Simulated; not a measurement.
# CaF₂: from a guess to a relaxed structure

The calculation used DFT PBE, scalar-relativistic, plane waves, PAW. Cutoff 420 eV, Gaussian smearing, Γ-centred meshes. Cell and atoms relax first on a coarse mesh and then on a converged one. In between, the cell is made exact in the group found at 0.06 Å. The steps can't lower the symmetry of their start. No spin polarisation.

The guess for CaF₂ is a distorted database cell: CaF2 type (Fm-3m) distorted into a subgroup (C2/m, No. 12) (largest shift (Å) 0.17).

Space group C2/m (No. 12). a = 6.627 Å, b = 3.687 Å, c = 3.895 Å, α = 90.00°, β = 121.42°, γ = 90.00°
```
atom  site  symmetry       x       y       z
  Ca    2a       2/m  0.0000  0.0000  0.0000
   F    4i         m  0.7803  0.5000  0.7903
```

The zero of energy is the elements' standard structures at the same level (F₂ as a molecule); no fitted shifts are applied.

Question: What does it relax into?

Answer: The symmetry goes from C2/m (No. 12) to Fm-3m (No. 225). The end has the fluorite type. The volume per atom grows by 3.1 %, from 13.5 to 14.0 Å³. The shortest distance goes from 2.22 Å (Ca–F) to 2.39 Å (Ca–F). The energy falls by about 0.10 eV/atom (the start's value is from the coarse mesh). The end is written in a standard setting, so origin, axes and order of atoms can differ from the start's. Conventional cell: a = 5.511 Å. Around Ca lie 8 F at 2.39 Å; F is surrounded by 4 Ca at 2.39 Å and 6 F at 2.76 Å.

```cif
data_structure
_symmetry_space_group_name_H-M 'Fm-3m'
_symmetry_Int_Tables_number 225
_cell_length_a 5.5113
_cell_length_b 5.5113
_cell_length_c 5.5113
_cell_angle_alpha 90.000
_cell_angle_beta 90.000
_cell_angle_gamma 90.000
_cell_volume 167.41
loop_
_atom_site_label
_atom_site_type_symbol
_atom_site_symmetry_multiplicity
_atom_site_Wyckoff_symbol
_atom_site_fract_x
_atom_site_fract_y
_atom_site_fract_z
_atom_site_occupancy
Ca1 Ca 4 a 0.00000 0.00000 0.00000 1
F1 F 8 c 0.25000 0.25000 0.75000 1
```

Question: How does it come out in energy, and is it a metal?

Answer: The formation energy is −3.921 eV/atom and the gap on the 8×8×8 mesh of the 3-atom cell is 7.14 eV.

Whether it is stable depends on the other phases of the system, which aren't compared here.

The last run used Gaussian smearing of 0.02 eV. Kohn–Sham gaps at this level usually fall short of measured ones. Symmetry constrained the relaxation, so the result can be a saddle point.

Wall time of the runs with 3 atoms in the input, where recorded: PBE single point, 4.4 s; PBE cell relaxation (2 runs), 4 to 36 s each. They ran on one thread of Intel Xeon at 2.5 GHz (Skylake/Cascade Lake). Launch command: `dft run input.yaml --threads 1 --pin off --max-ram 2560MiB --backend cpu --events-out ev --progress --plain --runs-dir out`. Each time covers all that its run computed. The hosts were shared, so the times are rough. The program was a development build.
